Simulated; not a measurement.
**EuS in the rocksalt structure**

The computed numbers are results of r²SCAN, scalar-relativistic (collinear spin) in a plane-wave PAW code at 500 eV, 10×10×10 k-mesh, Gaussian smearing of 0.05 eV; PAW files: the program's generated set soft_2.

```
Eu S
1.0
     0.00000    2.93668    2.93668
     2.93668    0.00000    2.93668
     2.93668    2.93668    0.00000
Eu S
1 1
Direct
  0.50000 0.50000 0.50000
  0.00000 0.00000 0.00000
```

The compound is reported in the structure type of the start.

Magnetic state: ferromagnetic, site spin moments Eu 6.79; S -0.07 μB.

The run above is the reference. The same cell was run again with other input settings; several of them aren't fit for production, so the rows show the settings' effect and aren't properties of the material.

| keys changed | outcome | ΔE (meV/atom) | P (GPa) | gap on the mesh (eV) | cell moment (μB) | largest force component (eV/Å) | SCF iterations | rough core-seconds | new warnings |
| --- | --- | --- | --- | --- | --- | --- | --- | --- | --- |
| none (reference) | converged | 0.0 | 0.0 | metal | 6.99 | 0.000 | – | – | – |
| kpoints.mp_grid.grid: [10, 10, 10] → [5, 5, 5]; basis.ecutwfc: 500 → "300 eV"; hamiltonian.dispersion: "d3bj" | converged | – | -1.0 | metal | 7.00 | 0.000 | 17 | 4 | cutoff below recommended; dispersion damping borrowed |
| scf.algorithm: "direct_min" | converged | 0.0 | 0.0 | metal | 6.99 | 0.000 | 9 | 70 | – |
| scf.mixing.algorithm: "broyden"; scf.mixing.beta: 0.9; scf.mixing.ndim: 16; accuracy: "high" | converged | 0.0 | 0.0 | metal | 6.99 | 0.000 | 15 | 25 | – |

ΔE is the energy with the smearing extrapolated to zero. It is left out where the change alters the Hamiltonian or the spin treatment. The varied runs start from atomic densities (corrected by the program's trained start where that serves), with the default search for lower states unless a row changes it, while the reference went on from a saved state, so a magnet may end in another state whatever the setting.

**Question.** What happens with these changes: basis.xc_grid: 1; scf.occupations.method: "gaussian" → "fermi_dirac"; scf.occupations.width: 0.05 → 0.001?

**Answer.** outcome converged, ΔE (meV/atom) 0.4, P (GPa) 0.0, gap on the mesh (eV) metal, cell moment (μB) 6.99, largest force component (eV/Å) 0.000, SCF iterations 16, rough core-seconds 20.

**Question.** What happens with these changes: basis.xc_grid: 1; scf.n_extra_bands: 1?

**Answer.** outcome refused, SCF iterations 0, rough core-seconds 0.18. Message: inconsistent input (scf.n_extra_bands): n_bands = 13 cannot host the net starting moment |Σ_I m_I| = 7.0000 μB: with N_el = 23 the majority spin channel must hold (N_el + |M|)/2 = 15.0000 electrons at no more than one per band — at least 15 bands (13 bands cap the reachable moment at 2·n_bands − N_el = 3.0000 μB); …

The pair part of a dispersion correction pulls inward (a three-body part mostly pushes out), and in metals and ionic crystals with large ions it often overbinds.

3 further runs (cut off, refused for memory, with changed atoms or starts, or in doubt) are left out.

Of the reference: Without a U or exact exchange the f states pile up at the Fermi level, so the metal found here may be the functional's error. These numbers lack spin–orbit coupling. The run wasn't fully tested for a lower electronic state. Site moments are of spin, integrated over atomic spheres.

Hardware used for the timed runs behind this: 2 threads of Arm Neoverse V2. The machines were shared with other jobs. The program was a development build.
